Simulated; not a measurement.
# ZrS (zincblende type) under strong compression

```
CELL_PARAMETERS angstrom
0.00000 2.87377 2.87377
2.87377 0.00000 2.87377
2.87377 2.87377 0.00000
ATOMIC_POSITIONS crystal
Zr 0.00000 0.00000 0.00000
S 0.25000 0.25000 0.25000
```

The cell comes from a relaxation on PAW files under the same functional, begun from a prototype that needn't be the stable phase.

Its volume is scaled at fixed shape and fractional positions.

Level of theory: DFT with PBE, scalar-relativistic, in the program; a Γ-centred 13×13×13 k mesh, Fermi–Dirac smearing of 0.05 eV, no spin polarisation. LAPW: all electrons, basis error target 1 meV/atom; PAW: frozen-core files, cutoff 420 eV; crystal datasets: all electrons, by PAW datasets that the program makes for each cell; norm-conserving: pseudopotentials, cutoff 898 eV; PAW (cutoff 300 eV): frozen-core files, cutoff 300 eV.

Energies are extrapolated to zero smearing and count from the unscaled cell; pressure is positive in compression; gaps take the mesh and a band path. No temperature or zero-point motion is included.

The structure type is held throughout; the real material can change phase at far lower pressure.

| V/V0 | V (Å³/atom) | P LAPW (GPa) | ΔE LAPW (eV/atom) | P PAW − LAPW (GPa) | ΔE PAW − LAPW (meV/atom) |
| --- | --- | --- | --- | --- | --- |
| 1.00 | 23.73 | 0.02 | 0.000 | -0.02 | 0.0 |
| 0.90 | 21.36 | ? | ? | ? | ? |
| 0.80 | 18.99 | 31.9 | 0.391 | -0.04 | -0.9 |
| 0.70 | 16.61 | 66.0 | 1.092 | -0.04 | -1.5 |
| 0.60 | 14.24 | 125.9 | 2.470 | -0.03 | -2.0 |
| 0.50 | 11.87 | 236.6 | 5.067 | 0.02 | -2.0 |
| 0.40 | 9.49 | 457.7 | 10.008 | 0.28 | -0.2 |

Fit the Vinet equation to the LAPW pressures shown (residuals weighted by 1/(|P| + 0.03·Pmax)), and predict the pressure of the withheld row.

The fit gives V0 = 23.74 Å³/atom, B0 = 91.1 GPa and B0′ = 4.14. At 21.36 Å³/atom, x = (V/V0)^(1/3) = 0.9654, and P = 3·B0·(1 − x)/x²·exp[1.5·(B0′ − 1)·(1 − x)] = 11.94 GPa. The run itself gave 11.91 GPa (+0.3 % off) and ΔE = 0.080 eV/atom.

At the smallest volume, how far do crystal datasets and norm-conserving and PAW (cutoff 300 eV) lie from LAPW in pressure?

crystal datasets: -0.01 GPa; norm-conserving: -0.80 GPa; PAW (cutoff 300 eV): +1.24 GPa, on a LAPW pressure of 457.7 GPa.

How do the Löwdin populations by LAPW change from the unscaled cell to the last row?

Zr 4s 1.98 → 1.84, Zr 4p 5.99 → 5.78, Zr 4d 3.19 → 4.90, S 2s 1.99 → 1.96, S 3s 1.64 → 1.25, S 3p 4.59 → 3.58 electrons an atom. These are projections on the shells that the free atoms fill; 0.17 e a cell lies outside them at the start and 0.27 e at the end.

Timing: 17 timed runs behind this (inputs of 2 atoms) took 2.5 to 54 s of wall time each (median 8.4 s), on one thread of Arm Neoverse V1. Launch command: `dft run input.yaml --threads 1 --pin off --max-ram 2048MiB --backend cpu --events-out ev --progress --plain --runs-dir out`. The hosts were shared with other jobs. The program was a development build.
